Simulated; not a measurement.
Method: DFT PBE, scalar-relativistic, plane waves, PAW. All cells share a 420 eV cutoff and Γ-centred k meshes spaced at most about 0.3 Å⁻¹ (2π included). No spin polarisation.

These are static total energies at zero pressure.

Two forms of Al3BP4 were relaxed alike.

1.

```cif
data_structure
_symmetry_space_group_name_H-M 'R3m:H'
_symmetry_Int_Tables_number 160
_cell_length_a 3.7319
_cell_length_b 3.7319
_cell_length_c 37.0973
_cell_angle_alpha 90.000
_cell_angle_beta 90.000
_cell_angle_gamma 120.000
_cell_volume 447.43
loop_
_atom_site_label
_atom_site_type_symbol
_atom_site_symmetry_multiplicity
_atom_site_Wyckoff_symbol
_atom_site_fract_x
_atom_site_fract_y
_atom_site_fract_z
_atom_site_occupancy
Al1 Al 3 a 0.66667 0.33333 0.07936 1
Al2 Al 3 a 0.33333 0.66667 0.16701 1
Al3 Al 3 a 0.00000 0.00000 0.25466 1
B1 B 3 a 0.66667 0.33333 0.33188 1
P1 P 3 a 0.66667 0.33333 0.27865 1
P2 P 3 a 0.66667 0.33333 0.01512 1
P3 P 3 a 0.33333 0.66667 0.10316 1
P4 P 3 a 0.00000 0.00000 0.19084 1
```

2.

```cif
data_structure
_symmetry_space_group_name_H-M 'P3m1'
_symmetry_Int_Tables_number 156
_cell_length_a 3.7175
_cell_length_b 3.7175
_cell_length_c 12.4515
_cell_angle_alpha 90.000
_cell_angle_beta 90.000
_cell_angle_gamma 120.000
_cell_volume 149.02
loop_
_atom_site_label
_atom_site_type_symbol
_atom_site_symmetry_multiplicity
_atom_site_Wyckoff_symbol
_atom_site_fract_x
_atom_site_fract_y
_atom_site_fract_z
_atom_site_occupancy
Al1 Al 1 a 0.00000 0.00000 0.75068 1
Al2 Al 1 c 0.66667 0.33333 0.01289 1
Al3 Al 1 c 0.66667 0.33333 0.48869 1
B1 B 1 a 0.00000 0.00000 0.25597 1
P1 P 1 a 0.00000 0.00000 0.41613 1
P2 P 1 a 0.00000 0.00000 0.94116 1
P3 P 1 c 0.66667 0.33333 0.20546 1
P4 P 1 c 0.66667 0.33333 0.67900 1
```

Question: Which would you expect to be lower, and how large is the difference?

Answer: Cell 1 is lower, by 11 meV/atom. Cell 1 has Al and B ordered on zinc blende sites, space group R3m (No. 160), 18.6 Å³/atom and a gap of 1.11 eV on its mesh; cell 2 has Al and B ordered on wurtzite sites, space group P3m1 (No. 156), 18.6 Å³/atom and a gap of 0.90 eV. In cell 1, Al on its first site is surrounded by 4 P at 2.33–2.38 Å; B is surrounded by 1 P at 1.97 Å and 3 P at 2.24 Å; P on its first site has 1 B at 1.97 Å and 3 Al at 2.33 Å; 5 more sites not described. In cell 2, Al on its first site has 4 P at 2.32–2.37 Å; around B lie 1 P at 1.99 Å and 3 P at 2.24 Å; P on its first site is surrounded by 1 B at 1.99 Å and 3 Al at 2.33 Å; 5 more sites not described. Both come from invented guesses. Shaken at random and relaxed again, cell 2 came back. The lowest form computed isn't among them: it has Al and B ordered on wurtzite sites, space group Pmn2_1 (No. 31), 18.3 Å³/atom and lies 96 meV/atom below the best shown.

Kohn–Sham gaps at this level usually fall short of measured ones. Cells without such a test can be saddle points. Some types were kept out of the candidates beforehand, so the set may lack a known form.
